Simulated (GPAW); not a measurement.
Wanted: an ASE script for a GPAW 26.7.0 run.

* Task: optical spectrum by the Bethe-Salpeter equation
* Functional: PBE
* Potentials or basis: GPAW PAW data sets (gpaw-data 1.2.1)
* Cutoff: 450 eV
* Basis: pw
* k mesh: 7 × 7 × 7
* Occupations: fermi-dirac, width 0.001 eV
* Spin: no spin polarisation
* Valence bands: 3
* Conduction bands: 2
* Scissors: 1 eV
* Response ecut: 40 eV
* Maxiter: 150
* Response k mesh: 5 × 5 × 5
* Bse mode: BSE
* Integrate gamma: sphere
* Eta: 0.1 eV
* Direction: 0
* Response bands: 52

Crystal: HgSe.

```xyz
2
Lattice="-1.9337 2.7779 3.2303 1.9337 -2.7779 3.2303 1.9337 2.7779 -3.2303" Properties=species:S:1:pos:R:3 pbc="T T T"
Hg    1.9337    0.0000    0.0000
Se    0.0000    0.0000    0.0000
```

The cell was built by a generator and needn't be a form met in nature.

One way to write it, as run:

run.py

```python
import numpy as np
from ase import Atoms
from ase.dft.bandgap import bandgap
from ase.io import write
from gpaw import GPAW, PW
from gpaw.response.bse import BSE

atoms = Atoms(['Hg', 'Se'],
              cell=[[-1.93371358, 2.77789723, 3.23027646],
                    [1.93371358, -2.77789723, 3.23027646],
                    [1.93371358, 2.77789723, -3.23027646]],
              scaled_positions=[[0.0, 0.5, 0.5],
                                [0.0, 0.0, 0.0]],
              pbc=True)

calc = GPAW(mode=PW(450),
            xc='PBE',
            kpts={'size': (7, 7, 7), 'gamma': True},
            occupations={'name': 'fermi-dirac', 'width': 0.001},
            nbands=18,
            convergence={'density': 1e-06},
            maxiter=150,
            txt='gpaw.txt')
atoms.calc = calc
energy = atoms.get_potential_energy()
calc.write('gs.gpw')
write('result.traj', atoms)
print(f'Energy: {energy:.6f} eV')
print('Fermi level:', round(calc.get_fermi_level(), 4), 'eV')
print(f'Gap: {bandgap(calc)[0]:.4f} eV, direct: {bandgap(calc, direct=True)[0]:.4f} eV')

dense = calc.fixed_density(kpts={'size': (5, 5, 5), 'gamma': True},
                           nbands=58, convergence={'bands': 52, 'eigenstates': 1e-7},
                           update_fermi_level=True, txt='dense.txt')
dense.write('dense.gpw', mode='all')
gap = bandgap(dense, direct=True)[0]
print(f'Direct gap on the dense mesh: {gap:.4f} eV')

bse = BSE('dense.gpw',
          ecut=40,
          valence_bands=range(9, 12),
          conduction_bands=range(12, 14),
          nbands=52,
          mode='BSE',
          integrate_gamma='sphere',
          direction=0,
          txt='bse.txt',
          eshift=1)
bse.get_dielectric_function(w_w=np.linspace(0, 13, 261), eta=0.1, filename='bse.csv', write_eig='eig.dat')
_, energies, weights = np.loadtxt('eig.dat', unpack=True)
bright = energies[weights > 1e-3 * weights.max()]
print(f'Lowest exciton {energies.min():.4f} eV, lowest bright one {bright.min():.4f} eV')
```

Potentials or basis: GPAW PAW data sets (gpaw-data 1.2.1), pw.

Launch:

```sh
$ OMP_NUM_THREADS=1 python run.py
```

It gave:

```yaml
Band_gap_on_the_k_mesh_mean-field_level: 2.25 eV, indirect (least direct gap 2.66 eV)
Exciton_binding_energy: 0.99 eV
```

Caveat: the band lists can cut through equal levels, which moves peak heights; the k mesh is coarse; on so coarse a mesh excitons come out too strongly bound; on this mesh the treatment of q = 0 moves the result by about a tenth of an eV; the long-wavelength limit can be off by several per cent where d states take part; the static dielectric constant lacks the antiresonant part and is too small; spectra need much finer meshes, so this one isn't converged; spin-orbit coupling is left out, which moves the levels of the heavy elements; an odd mesh through Γ misses points on the zone boundary, where band edges often lie.

It took 10 min on 1 thread of Arm Neoverse V1, with other jobs on the host, peak memory 0.39 GiB.
